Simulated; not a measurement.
Cu Kα1 powder pattern (kinematic, no thermal factors).
```csv
2θ (°),relative intensity
12.57,100
13.07,2
26.64,2
26.65,4
29.55,72
29.59,36
37.02,8
37.05,37
37.10,17
37.12,18
38.35,1
47.05,26
47.05,13
47.25,13
47.34,25
48.87,7
48.90,7
48.92,6
51.95,8
56.51,6
56.57,11
59.25,2
59.36,3
61.29,4
61.33,4
61.40,8
61.42,2
66.39,3
68.89,8
69.03,4
72.58,6
72.68,6
72.77,6
72.84,3
72.96,1
76.52,5
76.55,5
76.58,5
78.90,1
80.67,2
80.69,4
80.75,4
80.78,2
80.81,2
80.82,4
85.18,3
85.30,3
85.41,3
87.46,2
87.47,4
87.54,4
87.69,4
87.75,4
88.20,4
88.33,2
88.83,1
88.87,1
```

The pattern is computed from a structure relaxed with the program, DFT PBE, scalar-relativistic, plane waves, PAW. No spin polarisation. Its elements are Hf, Se, Sn.

Question: Give the structure.

Answer: HfSn₃Se₈.
Space group C2/m (No. 12). a = 14.071 Å, b = 7.719 Å, c = 6.686 Å, α = 90.00°, β = 90.15°, γ = 90.00°
| atom | site | symmetry | x | y | z |
| --- | --- | --- | --- | --- | --- |
| Hf | 2a | 2/m | 0.0000 | 0.0000 | 0.0000 |
| Sn | 4h | 2 | 0.0000 | 0.7525 | 0.5000 |
| Sn | 2b | 2/m | 0.0000 | 0.5000 | 0.0000 |
| Se | 8j | 1 | 0.8866 | 0.2457 | 0.1632 |
| Se | 4i | m | 0.8865 | 0.0000 | 0.6684 |
| Se | 4i | m | 0.8879 | 0.5000 | 0.6683 |

A pattern alone doesn't exclude other cells with like lines; this is the one computed.

The cell was found from a structure generator's guess, not taken from experiment. No dispersion correction is applied, so the spacing between layers, chains or molecules is poorly fixed.

Wall times with 12 atoms in the input, where recorded: PBE cell relaxation, 3.1 min; PBE single point, 5.4 min. They ran on 4 threads of Intel Xeon at 2.5 GHz (Skylake/Cascade Lake). Launch command: `dft run input.yaml --threads 4 --pin off --max-ram 8192MiB --backend cpu --events-out ev --progress --plain --runs-dir out`. This isn't a like-for-like benchmark. The hosts were shared, so the times are rough. The program was a development build.
